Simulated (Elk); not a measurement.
## Band table of Pd (bcc type)

```
cell (Å)
  -1.5011 1.5011 1.5011
  1.5011 -1.5011 1.5011
  1.5011 1.5011 -1.5011
atom  nuclear charge  fractional position
  1  46.00  0.0000 0.0000 0.0000
```

This is a prototype cell at a chosen volume, and whether it is the ground state is a separate question.

Computed with Elk 11.2.3 (with local patches); functional PBE, scalar-relativistic. Settings: a Γ-centred 18×18×18 k mesh, Fermi–Dirac smearing of 0.054 eV, R·Kmax = 7.5, lmax = 8, sphere radii Pd 2.33 bohr, no spin polarisation. Methods: all-electron APW+lo with Dirac cores.

Elk's basis wasn't converged run by run.

Path points, in fractions of the reciprocal vectors: Γ (0.000, 0.000, 0.000), H (0.500, -0.500, 0.500), N (0.000, 0.000, 0.500), P (0.250, 0.250, 0.250). The distance column jumps between branches of the path. Levels in eV from the Fermi level; bands 5 to 10, counted from the lowest band of the run. The gap is zero.

```
# k(1/Å) point b5 b6 b7 b8 b9 b10
0.000 Γ -7.87 -3.41 -3.41 -3.41 -1.14 -1.14
0.209 - -7.66 -3.41 -3.41 -3.34 -1.29 -1.09
0.419 - -7.07 -3.37 -3.37 -3.11 -1.71 -0.91
0.628 - -6.19 -3.28 -3.28 -2.76 -2.35 -0.65
0.837 - -5.26 -3.10 -3.07 -3.07 -2.29 -0.18
1.046 - -4.67 -3.87 -2.70 -2.70 -1.74 0.74
1.256 - -4.65 -4.60 -2.14 -2.14 -1.16 2.30
1.465 - -5.22 -5.05 -1.45 -1.45 -0.59 4.34
1.674 - -5.69 -5.55 -0.68 -0.68 -0.13 6.61
1.884 - -5.97 -5.94 0.00 0.00 0.17 8.71
2.093 H -6.07 -6.07 0.27 0.27 0.27 9.71
2.304 - -5.96 -5.94 -0.13 -0.02 0.30 9.36
2.516 - -5.68 -5.54 -1.11 -0.76 0.35 8.39
2.727 - -5.35 -4.88 -2.25 -1.56 0.45 7.01
2.938 - -5.27 -3.97 -3.29 -1.96 0.55 5.41
3.150 - -5.58 -4.11 -2.87 -1.77 0.64 3.73
3.361 - -5.94 -4.63 -1.65 -1.38 0.71 2.14
3.573 N -6.08 -4.81 -1.18 -0.83 0.73 1.20
3.784 - -6.01 -4.74 -1.25 -0.86 0.39 0.44
3.996 - -5.86 -4.57 -1.51 -1.10 -0.93 -0.27
4.207 - -5.84 -4.29 -2.68 -1.46 -1.17 -0.99
4.418 - -6.30 -3.99 -3.31 -2.05 -1.53 -1.06
4.630 - -7.07 -3.69 -3.41 -2.77 -1.42 -1.10
4.841 - -7.66 -3.49 -3.41 -3.25 -1.23 -1.14
5.053 Γ -7.87 -3.41 -3.41 -3.41 -1.14 -1.14
5.266 - -7.66 -3.46 -3.46 -3.22 -1.18 -1.18
5.479 - -7.05 -3.63 -3.63 -2.63 -1.26 -1.26
5.692 - -6.18 -3.91 -3.91 -1.62 -1.27 -1.27
5.906 - -5.21 -4.22 -4.22 -1.20 -1.20 -0.19
6.119 - -4.45 -4.45 -4.34 -1.07 -1.07 1.66
6.332 - -4.54 -4.54 -3.74 -0.94 -0.94 3.78
6.545 - -4.46 -4.46 -3.58 -0.82 -0.82 6.13
6.758 - -4.25 -4.25 -3.86 -0.76 -0.76 8.67
6.865 P -4.12 -4.12 -4.12 -0.75 -0.75 9.67
6.972 - -4.40 -3.98 -3.98 -0.76 -0.76 9.53
7.185 - -4.89 -3.75 -3.75 -0.83 -0.83 8.76
7.398 - -5.05 -3.70 -3.70 -0.89 -0.89 8.37
7.611 - -4.77 -3.95 -3.95 -0.84 -0.84 8.38
7.825 - -4.46 -4.46 -4.01 -0.63 -0.63 8.69
8.038 - -5.06 -5.06 -2.85 -0.34 -0.34 9.10
8.251 - -5.60 -5.60 -1.47 -0.04 -0.04 9.44
8.464 - -5.95 -5.95 -0.25 0.19 0.19 9.65
8.677 H -6.07 -6.07 0.27 0.27 0.27 9.71
10.490 P -4.12 -4.12 -4.12 -0.75 -0.75 9.67
10.595 - -4.33 -4.18 -3.86 -0.77 -0.76 9.14
10.804 - -4.62 -4.58 -3.18 -0.87 -0.78 7.17
11.013 - -5.18 -4.76 -2.27 -1.00 -0.79 5.26
11.222 - -5.72 -4.80 -1.14 -1.10 -0.81 3.45
11.432 - -6.04 -4.81 -1.17 -0.82 0.18 1.79
11.536 N -6.08 -4.81 -1.18 -0.83 0.73 1.20
```

Timing: the Elk run behind this needed 20 s of wall time on one thread of Arm Neoverse V1. Launch command: `OMP_NUM_THREADS=1 elk`. The host was shared, so the time is rough.
